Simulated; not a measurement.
**Ga6GeTe: competing structures**

Computed with an electronic-structure code, DFT PBE, scalar-relativistic, plane waves, PAW. All cells share a 420 eV cutoff and Γ-centred k meshes spaced at most about 0.3 Å⁻¹ (about 0.25 or finer for metals, 2π included). No spin polarisation.

Formation energies are uncorrected and refer to the elements' standard structures at the same level.

Temperature and zero-point effects are left out. Only the structures computed here compete, so a lower one can exist. The k mesh leaves some 4 meV/atom of noise in the energy of each metallic cell. These runs have no spin–orbit coupling, which can matter for Te. The reference form of Te is held partly by dispersion forces, which this level lacks.

Invented guesses were relaxed alike, and ends that match in structure were merged. ΔE counts from the first row. Coordination counts Ga atoms around Ge and Te (those within 1.25 times the shortest such distance or 1.15 times the sum of covalent radii, 1.27 where that leaves under three; the shortest distance is added where it exceeds 1.18 times the sum of covalent radii). The ends were matched against large subsets of the Crystallography Open Database and the Materials Project, so a missing match doesn't prove that a structure is unreported.

```csv
#,reached from,type and space group,atoms,Å³/atom,coordination,ΔE (meV/atom),gap on mesh (eV),in databases
1,"a relaxed cell, shaken at random and relaxed again",P1 (No. 1),8,22.0,"Ge 8, Te 8",0,0.00,no match
2,a cell proposed by chemical analogy,R-3 (No. 148),8,21.7,"Ge 6, Te 6",32,0.00,no match
3,a cell proposed by chemical analogy,P4/mmm (No. 123),8,21.3,"Ge 12 from 3.0 Å, Te 12",33,0.00,no match
4,a cell proposed by chemical analogy,P4/mmm (No. 123),8,21.2,"Ge 12 from 3.0 Å, Te 12",39,0.00,no match
5,Mg6CdIn type (P-6m2),P-6m2 (No. 187),8,21.4,"Ge 12 from 3.1 Å, Te 12",59,0.00,no match
```

The lowest: Space group P1 (No. 1), triclinic, a = 5.271 Å, b = 6.299 Å, c = 6.492 Å, α = 92.1°, β = 112.4°, γ = 114.7°. Ga on its first site is surrounded by 1 Ge at 2.63 Å, 3 Ga at 2.68–2.83 Å and 1 Te at 2.97 Å; Ga on its second site has 2 Ga at 2.59–2.63 Å, 1 Ga at 2.83 Å, 2 Ge at 2.94–2.95 Å, 1 Ga at 3.13 Å and 1 Te at 3.24 Å; around Ga on its third site lie 1 Ga at 2.59 Å, 1 Ge at 2.69 Å, 1 Ga at 2.92 Å and 2 Te at 3.01–3.02 Å; Ge is surrounded by 4 Ga at 2.63–2.70 Å and 4 Ga at 2.94–2.95 Å; Te has 6 Ga at 2.97–3.02 Å and 2 Ga at 3.23–3.24 Å; 3 more sites not described. Its energy over the elements is +0.03 eV/atom. The separate elements lie lower, so it is unstable against them. An observed structure of this formula, if there is one, may be missing.

```xyz
8
Lattice="5.2714 0.0000 0.0000 -2.6324 5.7222 0.0000 -2.4738 -1.4043 5.8359" Properties=species:S:1:pos:R:3 pbc="T T T"
Ga   -2.4339    1.2229    5.7398
Ga   -0.0494    5.1487    1.1849
Ga    0.1163    3.5839    3.2443
Ga    0.1113   -0.8359    4.6475
Ga    0.1068    0.7388    2.5889
Ga    2.6756    3.0933    0.1004
Ge    2.7395   -1.4039    5.8348
Te   -2.5259    2.1606    2.9212
```

The second: Space group R-3 (No. 148), trigonal, a = 6.642 Å, c = 13.606 Å. Ga has 1 Ge at 2.69 Å, 3 Ga at 2.79–2.85 Å, 1 Te at 2.95 Å and 3 Ga at 3.13–3.28 Å; Ge is surrounded by 6 Ga at 2.69 Å; Te is surrounded by 6 Ga at 2.95 Å. Counting Ga atoms around Ge and Te, the first has Ge 8, Te 8 and the second has Ge 6, Te 6. Cells relaxed within their symmetry can be saddle points. Some structure types and database cells were kept out of the candidates from the start, so a known form may be missing.
